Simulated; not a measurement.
# What DFT gives for Li$_{2}$ZnSn

```
Li Sn Zn
1.0
    -0.07458    3.41372    3.47591
     3.30373    0.05491    3.34642
     3.30050    3.28100    0.05813
Li Sn Zn
2 1 1
Direct
  0.35259 0.20444 0.24604
  0.78256 0.70096 0.81010
  0.05241 0.03478 0.05633
  0.44937 0.48195 0.46541
```

Level: PBEsol, no spin polarisation; 420 eV; 5×5×5 (shifted by 0, 0, 0.5 steps) mesh; fermi-dirac occupations (width 0.1 eV); the program, fixed geometry.

**Question.** What do density and ELF say about some of the short contacts?

**Answer.** Li–Zn at 2.33 Å: least valence density 0.13 e/Å³ and ELF 0.05 there. Li–Sn at 2.55 Å: least valence density 0.14 e/Å³ and ELF 0.06 there. Sn–Zn at 2.75 Å: least valence density 0.30 e/Å³ and ELF 0.48 there. Both are smooth PAW fields, read partly inside the augmentation spheres.

**Question.** Is the cell too large or too small?

**Answer.** The pressure is -0.2 GPa (compression positive), so with the atoms held at these fractions the cell is close to zero pressure; the forces are large, so a full relaxation may end otherwise. The principal stresses -4.3, -0.3, 4.1 GPa differ, so its shape would change too.

**Question.** How is the charge shared?

**Answer.** Bader charges in e: Li +0.83, Zn -0.50, Sn -1.16. In the mean Li gives up most and Sn takes most.

**Question.** Is there a gap?

**Answer.** It is a metal, with about 0.88 states/eV a cell as the mean within 0.25 eV of the Fermi level, mostly Sn p (61 %) and Zn s (12 %).

Origin: a strained cell with displaced atoms, so it need not be a known compound. Caveats: the k mesh is coarse if the cell is a metal.

The run behind this (4 atoms in its input) took 22 s (wall time) on 2 threads (processor not recorded). The program was a development build.
